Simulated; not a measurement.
LuH₃ (BiF3-type structure)

Level of theory: DFT, PBEsol, scalar-relativistic, no spin polarisation; plane waves to 420 eV with PAW datasets, 10×10×10 k-mesh, Gaussian smearing of 0.05 eV; PAW files: the program's generated set soft_2.

Space group Fm-3m (No. 225). a = 4.938 Å, b = 4.938 Å, c = 4.938 Å, α = 90.00°, β = 90.00°, γ = 90.00°
```tsv
atom	site	symmetry	x	y	z
Lu	4a	m-3m	0.0000	0.0000	0.0000
H	4b	m-3m	0.5000	0.0000	0.0000
H	8c	-43m	0.2500	0.7500	0.7500
```

This is a trial structure made by placing the elements on a prototype's sites, so it needn't be the stable form.

Task: Which orbitals carry the states at the Fermi level, and how many states are there?

Result: Within 0.1 eV of it: Lu 5d 92 %, H 1s 8 % (shares among the projected shells). The Fermi level sits on a steep edge: the density of states is 0.1, 0.3 and 0.6 states/eV per cell at −0.1, 0 and +0.1 eV.

Density of states (tetrahedra, averaged over 0.5 eV; states/eV per cell of 4 atoms; energy in eV from the Fermi level; projections on Löwdin-orthogonalised atomic orbitals, summed over sites):

```tsv
E	total	Lu 4f	Lu 5d	H 1s	Lu 6s	Lu 5p
-6.60	4.0	1.5	1.1	1.3	0.0	0.1
-6.10	24.2	23.6	0.2	0.4	0.0	0.0
-5.60	2.9	2.1	0.4	0.4	0.0	0.0
-5.10	1.3	0.4	0.4	0.5	0.0	0.0
-4.60	0.8	0.2	0.3	0.4	0.0	0.0
-4.10	0.7	0.1	0.3	0.3	0.0	0.0
-3.60	0.5	0.0	0.2	0.2	0.0	0.0
-3.10	0.4	0.0	0.2	0.2	0.0	0.0
-2.60	0.3	0.0	0.1	0.2	0.0	0.0
-2.10	0.3	0.0	0.1	0.2	0.0	0.0
-1.60	0.2	0.0	0.1	0.1	0.0	0.0
-1.10	0.1	0.0	0.0	0.1	0.0	0.0
-0.60	0.1	0.0	0.0	0.1	0.0	0.0
-0.10	0.2	0.0	0.2	0.0	0.0	0.0
0.40	1.1	0.0	1.0	0.0	0.1	0.0
0.90	2.0	0.0	1.7	0.1	0.1	0.0
1.40	1.0	0.0	0.8	0.1	0.0	0.0
1.90	0.8	0.0	0.6	0.1	0.0	0.0
2.40	1.1	0.0	0.8	0.2	0.0	0.0
2.90	1.8	0.0	1.1	0.3	0.2	0.0
3.40	1.5	0.0	1.0	0.2	0.2	0.0
3.90	1.5	0.0	1.0	0.2	0.2	0.0
```

Formal charges Lu³⁺, H⁻ balance and leave closed shells on every ion, yet the run finds no gap: the anions' valence bands overlap the cations' empty bands by 0.4 eV on the mesh. Semilocal functionals make gaps too small, by up to about 1 eV in such compounds, so the real crystal may have a narrow gap or be a semimetal.

Spin–orbit coupling, which matters for such heavy elements, is left out.

The PBEsol single point behind this (4 atoms in its input) took 2.5 s (wall time) on 4 threads (processor not recorded). Command: `dft run input.yaml --threads 4 --pin off --max-ram 4096MiB --backend cpu --events-out ev --progress --plain --runs-dir out`. The program was a development build.
